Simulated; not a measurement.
All numbers below come from an electronic-structure code, DFT PBE, scalar-relativistic, plane waves, PAW. All cells share a 420 eV cutoff and Γ-centred k meshes spaced at most about 0.3 Å⁻¹ (2π included). No spin polarisation.

These are static total energies at zero pressure.

Compare these two cells of InGaN₂, each relaxed at this level.

A.

```
CELL_PARAMETERS angstrom
1.69599 0.97918 5.57652
-1.69599 0.97918 5.57652
0.00000 -1.95836 5.57652
ATOMIC_POSITIONS crystal
In 0.04483 0.04483 0.04483
Ga 0.54428 0.54428 0.54428
N 0.42816 0.42816 0.42816
N 0.91378 0.91378 0.91378
```

B.

```
CELL_PARAMETERS angstrom
3.37700 0.00000 0.00000
0.00000 3.37700 0.00000
0.00000 0.00000 4.83900
ATOMIC_POSITIONS crystal
In 0.00000 0.00000 0.00000
Ga 0.50000 0.50000 0.50000
N 0.50000 0.00000 0.27940
N 0.00000 0.50000 0.72060
```

Task: Which placement of the atoms is lower in energy, and by how much?

Result: B is lower, by 26 meV/atom. The two share one framework of sites and differ in which element sits where. A has In and Ga ordered on zinc blende sites, space group R3m (No. 160), 13.9 Å³/atom and a gap of 0.11 eV on its mesh; B has In and Ga ordered on zinc blende sites, space group P-4m2 (No. 115), 13.8 Å³/atom and a gap of 0.19 eV. Counting N atoms around Ga and In (those within 1.25 times the shortest such distance or 1.15 times the sum of covalent radii, 1.27 where that leaves under three), A and B both have In 4, Ga 4. In A, In has 4 N at 2.13–2.19 Å; Ga has 4 N at 1.94–2.05 Å; N on its first site is surrounded by 1 Ga at 1.94 Å and 3 In at 2.13 Å; 1 more site not described. In B, In has 4 N at 2.16 Å; around Ga lie 4 N at 2.00 Å; N has 2 Ga at 2.00 Å and 2 In at 2.16 Å. Both come from invented guesses. Shaken at random and relaxed again, A came back. Shaken at random and relaxed again, B came back. The lowest form computed isn't among them: it has the chalcopyrite type, space group I-42d (No. 122), 13.7 Å³/atom and lies 25 meV/atom below the best shown.

Kohn–Sham gaps at this level usually fall short of measured ones.
